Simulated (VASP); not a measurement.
# Al2GaN3 (R-3m) in VASP: further runs, part 2 of 2

VASP 6.6.1.

**3. Relaxation of cell and atoms, PBE**

This run uses another cell than the first one, of 12.22 Å³/atom, 0.883 times its volume.

INCAR

```
SYSTEM = Al2GaN3
PREC = Normal
ENCUT = 520
EDIFF = 1E-4
ISMEAR = 0
SIGMA = 0.15
LREAL = .False.
LASPH = .True.
NELM = 60
ALGO = Fast
ISIF = 3
LWAVE = .False.
LCHARG = .False.
GGA = PE
IBRION = 2
NSW = 24
EDIFFG = -0.08
KPAR = 2
```

KPOINTS

```
regular mesh
0
Gamma
  4 4 4
  0 0 0
```

POSCAR

```
Al2GaN3
1.0
    2.3995669600     -3.9819345600      0.0000000000
    2.3995669600      3.9819345600      0.0000000000
    0.0000000000      0.0000000000      3.8368693600
Al Ga N
2 1 3
Direct
    0.0000000000      0.5000000000      0.5000000000
    0.5000000000      0.0000000000      0.5000000000
    0.5000000000      0.5000000000      0.0000000000
    0.1665857500      0.8334142500      0.0000000000
    0.8334142500      0.1665857500      0.0000000000
    0.0000000000      0.0000000000      0.5000000000
```

Potentials or basis: VASP PAW PBE potentials, release 64 (Al, Ga_d, N).

The run is started by

```sh
> cat potpaw_PBE.64/Al/POTCAR potpaw_PBE.64/Ga_d/POTCAR potpaw_PBE.64/N/POTCAR > POTCAR
> mpirun -np 2 vasp_std > vasp.out
```

OUTCAR:

```text
SYSTEM = Al2GaN3
   PREC = Normal
   ENCUT = 520
   EDIFF = 1E-4
   ISMEAR = 0
   LREAL = .False.
   LASPH = .True.
   NELM = 60
   ISIF = 3
   GGA = PE
   IBRION = 2
   NSW = 24
   EDIFFG = -0.08

 ion  position               nearest neighbor table
   1  0.000  0.500  0.500-   6 2.32   6 2.32   4 2.36   4 2.36   5 2.36   5 2.36   2 2.40   2 2.40
                             3 3.01   3 3.01   3 3.01   3 3.01
   2  0.500  0.000  0.500-   6 2.32   6 2.32   4 2.36   4 2.36   5 2.36   5 2.36   1 2.40   1 2.40
                             3 3.01   3 3.01   3 3.01   3 3.01
   3  0.500  0.500  0.000-   1 3.01   2 3.01   1 3.01   2 3.01   2 3.01   2 3.01   1 3.01   1 3.01

   4  0.167  0.833  0.000-   1 2.36   2 2.36   1 2.36   2 2.36
   5  0.833  0.167  0.000-   1 2.36   2 2.36   1 2.36   2 2.36
   6  0.000  0.000  0.500-   1 2.32   2 2.32   1 2.32   2 2.32

  LATTYP: Found a base centered orthorhombic cell.
 ALAT       =     4.7991339200
 B/A-ratio  =     1.6594388181
 C/A-ratio  =     0.7994920383

  Lattice vectors:

 A1 = (   2.3995669600,  -3.9819345600,   0.0000000000)
 A2 = (   2.3995669600,   3.9819345600,   0.0000000000)
 A3 = (   0.0000000000,   0.0000000000,   3.8368693600)

Analysis of symmetry for initial positions (statically):
=====================================================================
 Subroutine PRICEL returns:
 Original cell was already a primitive cell.

 Routine SETGRP: Setting up the symmetry group for a
 base centered orthorhombic supercell.

 Subroutine GETGRP returns: Found  8 space group operations
 (whereof  8 operations were pure point group operations)
 out of a pool of  8 trial point group operations.

The static configuration has the point symmetry D_2h.

Analysis of symmetry for dynamics (positions and initial velocities):
=====================================================================
 Subroutine PRICEL returns:
 Original cell was already a primitive cell.

 Routine SETGRP: Setting up the symmetry group for a
 base centered orthorhombic supercell.

 Subroutine GETGRP returns: Found  8 space group operations
 (whereof  8 operations were pure point group operations)
 out of a pool of  8 trial point group operations.

The dynamic configuration has the point symmetry D_2h.

 Subroutine INISYM returns: Found  8 space group operations
 (whereof  8 operations are pure point group operations),
 and found     1 'primitive' translations

----------------------------------------------------------------------------------------

                                     Primitive cell

  volume of cell :      73.3219

  direct lattice vectors                    reciprocal lattice vectors
     2.399566960 -3.981934560  0.000000000     0.208370930 -0.125567106  0.000000000
     2.399566960  3.981934560  0.000000000     0.208370930  0.125567106  0.000000000
     0.000000000  0.000000000  3.836869360     0.000000000  0.000000000  0.260629150

  length of vectors
     4.649056295  4.649056295  3.836869360     0.243280790  0.243280790  0.260629150

  position of ions in fractional coordinates (direct lattice)
     0.000000000  0.500000000  0.500000000
     0.500000000  0.000000000  0.500000000
     0.500000000  0.500000000  0.000000000
     0.166585750  0.833414250  0.000000000
[... 43 lines left out ...]
  0.250000  0.250000  0.000000      2.000000
  0.500000  0.250000  0.000000      4.000000
 -0.250000  0.250000  0.000000      2.000000
[... 13 lines left out ...]
 -0.250000  0.250000  0.500000      2.000000
  0.500000  0.500000  0.500000      1.000000
   k-points           NKPTS =     21   k-points in BZ     NKDIM =     21   number of bands    NBANDS=     21
   number of dos      NEDOS =    301   number of ions     NIONS =      6
   total plane-waves  NPLWV =  18816
   dimension x,y,z NGX =    28 NGY =   28 NGZ =   24
   dimension x,y,z NGXF=    56 NGYF=   56 NGZF=   48
   ions per type =               2   1   3
   NGX,Y,Z   is equivalent  to a cutoff of  10.01, 10.01, 10.40 a.u.
   NGXF,Y,Z  is equivalent  to a cutoff of  20.03, 20.03, 20.80 a.u.
 SYSTEM =  Al2GaN3
   PREC   = normal    normal or accurate (medium, high low for compatibility)
   ISTART =      0    job   : 0-new  1-cont  2-samecut
   ICHARG =      2    charge: 1-file 2-atom 10-const
   ISPIN  =      1    spin polarized calculation?
   LNONCOLLINEAR =      F non collinear calculations
   LSORBIT =      F    spin-orbit coupling
   LASPH  =      T    aspherical Exc in radial PAW
   ENCUT  =  520.0 eV  38.22 Ry    6.18 a.u.   8.64  8.64  7.13*2*pi/ulx,y,z
   NELM   =     60;   NELMIN=  2; NELMDL= -5     # of ELM steps
   EDIFF  = 0.1E-03   stopping-criterion for ELM
   LREAL  =      F    real-space projection
   EDIFFG = -.8E-01   stopping-criterion for IOM
   NSW    =     24    number of steps for IOM
   IBRION =      2    ionic relax: 0-MD 1-quasi-New 2-CG
   NFREE  =      1    steps in history (QN), initial steepest desc. (CG)
   ISIF   =      3    stress and relaxation
   ISYM   =      2    0-nonsym 1-usesym 2-fastsym
   POTIM  = 0.5000    time-step for ionic-motion
   TEBEG  =    0.0;   TEEND  =   0.0 temperature during run
   PSTRESS=    0.0 pullay stress
   NELECT =      34.0000    total number of electrons
   NUPDOWN=      -1.0000    fix difference up-down
   EMIN   =  10.00;   EMAX   =-10.00  energy-range for DOS
   EFERMI =   0.00;   METHOD = LEGACY
   ISMEAR =     0;   SIGMA  =   0.15  broadening in eV -4-tet -1-fermi 0-gaus
   EFERMI_NEDOS =   21; number of points for ismear=-14 and -15
   IALGO  =     68    algorithm
   IMIX   =      4    mixing-type and parameters
     AMIX     =   0.40;   BMIX     =  1.00
     AMIX_MAG =   1.60;   BMIX_MAG =  1.00
  volume/ion in A,a.u.               =      12.22        82.47
  Fermi-wavevector in a.u.,A,eV,Ry     =   1.267136  2.394539 21.845963  1.605633
  Thomas-Fermi vector in A             =   2.400300
   LORBIT       =      0    0 simple, 1 ext, 2 COOP (PROOUT), +10 PAW based schemes
   GGA     = PE    functional components
   LHFCALC =     F    Hartree Fock is set to
   AEXX    =    0.0000 exact exchange contribution
   IVDW    =     0    specifies the selected vdW correction
   LEPSILON=     F    determine dielectric tensor
   LRPA    =     F    only Hartree local field effects (RPA)
 conjugate gradient relaxation of ions
 non-spin polarized calculation
 RMM-DIIS sequential band-by-band and
 Gauss-broadening in eV      SIGMA  =   0.15
  energy-cutoff  :      520.00
  volume of cell :       73.32
 maximum number of plane-waves:      1990
   NGX = 17   NGY = 17   NGZ = 15

--------------------------------------- Ionic step        1  -------------------------------------------

 number of electron      34.0000003 magnetization

 Free energy of the ion-electron system (eV)
  ---------------------------------------------------
  ext. energy  EPLUGINS =         0.00000000
  ---------------------------------------------------
  free energy    TOTEN  =       -27.67942807 eV

  energy without entropy =      -27.63066477  energy(sigma->0) =      -27.65504642

------------------------ aborting loop because EDIFF is reached ----------------------------------------

  FORCE on cell =-STRESS in cart. coord.  units (eV):
  Direction    XX          YY          ZZ          XY          YZ          ZX
  --------------------------------------------------------------------------------------
  -------------------------------------------------------------------------------------
  Total        4.7480712     -8.1430535    -11.9354324     -0.0000000      0.0000000      0.0000000
  in kB      103.7513627   -177.9360186   -260.8042962     -0.0000000      0.0000000      0.0000000
  external PRESSURE =    -111.6629840 kB  Pullay stress =       0.0000000 kB
[... 101 lines left out ...]
  FREE ENERGIE OF THE ION-ELECTRON SYSTEM (eV)
  ---------------------------------------------------
  free  energy   TOTEN  =       -29.5971310530 eV

  energy  without entropy=      -29.5785515212  energy(sigma->0) =      -29.58784129

[... ionic steps 4 to 9 ...]

--------------------------------------- Ionic step       10  -------------------------------------------

 number of electron      33.9999986 magnetization

------------------------ aborting loop because EDIFF is reached ----------------------------------------
[... 75 lines left out ...]
--------------------------------------- Ionic step       12  -------------------------------------------

 number of electron      33.9999971 magnetization

 Free energy of the ion-electron system (eV)
  ---------------------------------------------------
  ext. energy  EPLUGINS =         0.00000000
  ---------------------------------------------------
  free energy    TOTEN  =       -35.21383593 eV

  energy without entropy =      -35.20118566  energy(sigma->0) =      -35.20751080

 E-fermi :   8.1011     XC(G=0): -11.3238

 val. band max:        8.0532595594   @ k =   0.5000   0.5000   0.2500
 cond. band min:       8.1435072924   @ k =   0.2500   0.0000   0.5000
 fundamental gap:      0.0902477331
 Fermi energy:         8.1010618073

 k-point     1 :       0.0000    0.0000    0.0000
  band No.  band energies     occupation
      1     -11.1402      2.00000
      2      -8.7637      2.00000
      3      -8.0558      2.00000
      4      -7.8732      2.00000
      5      -7.7947      2.00000
      6      -7.7615      2.00000
[... 526 lines left out ...]
  FREE ENERGIE OF THE ION-ELECTRON SYSTEM (eV)
  ---------------------------------------------------
  free  energy   TOTEN  =       -35.2138359279 eV

  energy  without entropy=      -35.2011856631  energy(sigma->0) =      -35.20751080

 reached required accuracy - stopping structural energy minimisation
```

Wall time 2 min (2 MPI ranks of Intel Xeon Platinum 8259CL at 2.50GHz (Skylake/Cascade Lake), shared host); peak memory 0.17 GiB.

What came out:

* Free energy: -35.2138 eV
* Relaxed volume: 10.91 Å³/atom
* Relaxed cell: a = 5.238 Å, b = 5.238 Å, c = 2.809 Å, α = 90.00°, β = 90.00°, γ = 121.89°
* Space group after relaxing (to 0.05 Å): Cmmm (No. 65)
* Energy gained by relaxing: 1255.7 meV/atom
* Ionic steps: 12
* Pressure after relaxing: -0.2 GPa
* Largest force after relaxing: 0.051 eV/Å
* Band gap on the k mesh: none (metal or under the smearing width)

Forces on the atoms (eV/Å):
```
Al   0.000  0.000  0.000
Al   0.000  0.000  0.000
Ga   0.000  0.000  0.000
N    0.000  0.051  0.000
N    0.000 -0.051  0.000
N    0.000  0.000  0.000
```

The path:
| step | energy change (eV) | largest force (eV/Å) | pressure (GPa) | volume (Å³) |
| --- | --- | --- | --- | --- |
| 1 | 0.0000 | 1.1532 | -11.17 | 73.32 |
| 2 | -1.6239 | 1.9039 | -0.69 | 64.31 |
| 3 | -1.9177 | 2.5687 | 9.86 | 60.22 |
| 4 | -3.1543 | 2.4483 | 5.94 | 61.68 |
| 5 | -3.7306 | 2.0492 | 3.92 | 62.53 |
| 6 | -5.3355 | 2.2458 | -3.50 | 65.59 |
| 7 | -5.5477 | 3.9292 | -9.15 | 73.45 |
| 8 | -6.6413 | 0.0978 | -9.00 | 69.46 |
| 9 | -7.4888 | 0.4964 | 1.45 | 65.15 |
| 10 | -7.5134 | 0.4310 | -0.50 | 65.80 |
| 11 | -7.5131 | 0.4145 | -1.17 | 65.88 |
| 12 | -7.5344 | 0.0514 | -0.23 | 65.43 |

Final structure:
```
Al Ga N
1.0
     2.54371   -4.57888    0.00000
     2.54371    4.57888    0.00000
     0.00000    0.00000    2.80885
Al Ga N
2 1 3
Cartesian
  1.2719 2.2894 1.4044
  1.2719 -2.2894 1.4044
  2.5437 0.0000 0.0000
  2.5437 1.8773 0.0000
  2.5437 -1.8773 0.0000
  0.0000 0.0000 1.4044
```

Caveat: the k mesh is coarse (spacing up to 0.41 Å⁻¹), so the values aren't converged; the relaxation stopped at a loose force limit of 0.08 eV/Å, so its end isn't a converged minimum.
